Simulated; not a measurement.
## CaFe2P2 (ThCr2Si2-type structure)

Level of theory: DFT, r²SCAN, scalar-relativistic, collinear spin; plane waves to 500 eV with PAW datasets, 10×10×10 k-mesh, Gaussian smearing of 0.05 eV. The datasets are the program's generated set soft_2.

```xyz
5
Lattice="-1.8988 1.8988 4.9712 1.8988 -1.8988 4.9712 1.8988 1.8988 -4.9712" Properties=species:S:1:pos:R:3 pbc="T T T"
Ca    0.0000    0.0000    0.0000
Fe    0.0000    1.8988    2.4856
Fe    1.8988    0.0000    2.4856
P     0.0000    0.0000    3.5496
P     0.0000    0.0000    6.3929
```

The start was a prototype's sites filled with these elements; the Crystallography Open Database holds the compound in this structure.

Magnetic state: non-magnetic, site spin moments none.

The run above is the reference. The same cell was run again with other input settings; several of them aren't fit for production, so the rows show the settings' effect and aren't properties of the material.

| keys changed | outcome | ΔE (meV/atom) | P (GPa) | gap on the mesh (eV) | cell moment (μB) | largest force component (eV/Å) | SCF iterations | rough core-seconds | new warnings |
| --- | --- | --- | --- | --- | --- | --- | --- | --- | --- |
| none (reference) | converged | 0.0 | 0.0 | metal | 0.00 | 0.000 | – | – | – |
| hamiltonian.pseudopotentials: {"kind": "nc", "accuracy": "standard"}; basis.xc_grid: 2 | converged | – | -16.7 | metal | 0.00 | 1.200 | 22 | 40 | cutoff below recommended; pbe made norm conserving files |
| scf.algorithm: "direct_min"; scf.lower_state_search: "off" | converged | 76.4 | 6.5 | metal | 2.55 | 0.860 | 16 | 160 | – |

ΔE is the energy with the smearing extrapolated to zero. It is left out where the change alters the Hamiltonian or the spin treatment. The varied runs start from atomic densities (corrected by the program's trained start where that serves), with the default search for lower states unless a row changes it.

(1) What happens with these changes: scf.lower_state_search: "off"; kpoints.mp_grid.grid: [10, 10, 10] → [8, 8, 8]?

Answer:

(1) outcome converged, ΔE (meV/atom) 76.0, P (GPa) 6.7, gap on the mesh (eV) metal, cell moment (μB) 2.60, largest force component (eV/Å) 0.873, SCF iterations 24, rough core-seconds 40.

Other pseudopotential files need their own cutoff; where it is too low, pressure and moments show the cutoff and not the files.

6 further runs (cut off, refused for memory, with changed atoms or starts, or in doubt) are left out.

Hardware used for the timed runs behind this: 4 threads of AMD EPYC 9R45 (Zen 5). The hosts were shared with other jobs. The program was a development build.
